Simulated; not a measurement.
Simulated. Plane-wave DFT: natural occupations of the f shells on orthogonalised atomic orbitals at the end of the run, rising, by spin; atoms or cell relaxed as the task says.

```
cell
1.0
     0.0000    5.4709   -5.4709
     5.4709    5.4709    0.0000
     5.4709    0.0000   -5.4709
Ce O
8 16
Direct
  0.0006 0.0019 0.5008
  0.0000 0.5000 0.5000
  0.5000 0.0000 0.5000
  0.5000 0.5000 0.5000
  0.0000 0.0000 0.0000
  0.0000 0.5000 0.0000
  0.5000 0.0000 0.0000
  0.5000 0.5000 0.0000
  0.3750 0.3750 0.3750
  0.3885 0.8718 0.3698
  0.8676 0.3929 0.3693
  0.8657 0.8703 0.3695
  0.3750 0.3750 0.8750
  0.3750 0.8750 0.8750
  0.8750 0.3750 0.8750
  0.8685 0.8706 0.8901
  0.1285 0.1299 0.1099
  0.1250 0.6250 0.1250
  0.6250 0.1250 0.1250
  0.6250 0.6250 0.1250
  0.1301 0.1295 0.6298
  0.1262 0.6118 0.6307
  0.6087 0.1291 0.6295
  0.6250 0.6250 0.6250
```

Starting moments (μB): Ce number 1 1; others 0.

cell charge: -1 e
spin: collinear
scf start: searched state
lower state search: off
functional: PBE
wave cutoff: 420 eV
k mesh: 2, 2, 2
k shift: 0, 0, 0 mesh steps
gaussian smearing: 0.02 eV
task: relax atoms

```tsv
hubbard element	hubbard shell	hubbard u eff (eV)
Ce	f	4.5
```

How are the f shells occupied at the end?



```tsv
shell atom	shell element	shell spin	shell occupation 1 (e)	shell occupation 2 (e)	shell occupation 3 (e)	shell occupation 4 (e)	shell occupation 5 (e)	shell occupation 6 (e)	shell occupation 7 (e)
1	Ce	up	0.01	0.01	0.01	0.01	0.01	0.04	0.97
1	Ce	down	0.01	0.01	0.01	0.01	0.01	0.01	0.04
2	Ce	up	0.03	0.03	0.03	0.05	0.05	0.06	0.14
2	Ce	down	0.03	0.03	0.03	0.05	0.05	0.06	0.14
3	Ce	up	0.03	0.03	0.03	0.05	0.05	0.06	0.14
3	Ce	down	0.03	0.03	0.03	0.05	0.05	0.06	0.14
4	Ce	up	0.03	0.03	0.03	0.05	0.05	0.06	0.14
4	Ce	down	0.03	0.03	0.03	0.05	0.05	0.06	0.14
5	Ce	up	0.03	0.03	0.03	0.05	0.05	0.08	0.14
5	Ce	down	0.03	0.03	0.03	0.05	0.05	0.06	0.14
6	Ce	up	0.03	0.03	0.03	0.05	0.05	0.06	0.14
6	Ce	down	0.03	0.03	0.03	0.05	0.05	0.06	0.14
7	Ce	up	0.03	0.03	0.03	0.05	0.05	0.06	0.14
7	Ce	down	0.03	0.03	0.03	0.05	0.05	0.06	0.14
8	Ce	up	0.03	0.03	0.03	0.05	0.05	0.06	0.14
8	Ce	down	0.03	0.03	0.03	0.05	0.05	0.05	0.14
```

Caveats: occupations loosely converged; open f or d shells may hold a state above the lowest; the supercell is small; a known weakness of the program can leave open 4f or 5f shells on a higher state.

Run times: 5 timed runs behind this took 1.1 to 49 s of wall time each (median 3.5 s), on 8 threads of Intel Xeon 6975P-C (Granite Rapids). Among them: PBE+U cell relaxation (3 atoms), 2.4 s; PBE+U single point (24 atoms), 3.5 s; PBE phonon run, 4.3 s; PBE+U relaxation (24 atoms), 49 s. Launch command: `dft run input.yaml --threads 8 --pin off --max-ram 14336MiB --backend cpu --events-out ev --progress --plain --runs-dir out`. The times give a sense of scale, and aren't a controlled comparison. The hosts were shared, so the times are rough. The program was a development build.
